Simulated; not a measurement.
Free-standing sheet of LuTeBr:

```
CELL_PARAMETERS angstrom
4.00981 0.00000 0.00000
-2.00490 3.47260 0.00000
0.00000 0.00000 32.00000
ATOMIC_POSITIONS crystal
Lu 0.00000 0.00000 0.50117
Te 0.33333 0.66667 0.55660
Br 0.33333 0.66667 0.44223
```

The calculation used an electronic-structure code, DFT PBE+D3(BJ), scalar-relativistic, plane waves, PAW. Settings: cutoff 420 eV, Γ-centred mesh 9×9×1 on the computed 3-atom cell, Gaussian smearing of 0.02 eV; no spin polarisation. No periodic images along c.

Without a field its gap is 1.22 eV.

(1) An external electric field is applied along +c with the atoms held. How do the gap, the energy and the largest force respond?

All gaps are read on the mesh alone.

Spin-orbit coupling is left out, which matters for the bands of heavy elements. The sheet is a generated trial structure of the 1H type, which may not exist. An odd k mesh misses the midpoints of the zone's edges, so a slab's gap and band edges read on it can be off.

Answers

(1) 
```tsv
field (V/Å)	gap	ΔE (meV/cell)	largest force (eV/Å)
-0.20	1.24 eV	-19.7	0.076
+0.10	1.22 eV	3.4	0.039
+0.20	1.21 eV	2.6	0.077
+0.35	1.20 eV	-6.7	0.133
```

The energies follow ΔE = −p·F − ½·α·F² with |p| = 0.056 e·Å and α = 0.427 e·Å²/V a cell (6.2 Å³ as a polarisability volume), for clamped atoms.

Wall times with 3 atoms in the input: PBE+D3(BJ) single point (4 runs), 15 to 16 s each; PBE+D3(BJ) cell relaxation, 35 s. They ran on 2 threads of Arm Neoverse V2. Launch command: `dft run input.yaml --threads 2 --pin off --max-ram 5632MiB --backend cpu --events-out ev --progress --plain --runs-dir out`. Each time covers all that its run computed. The hosts were shared, and the program was a development build.
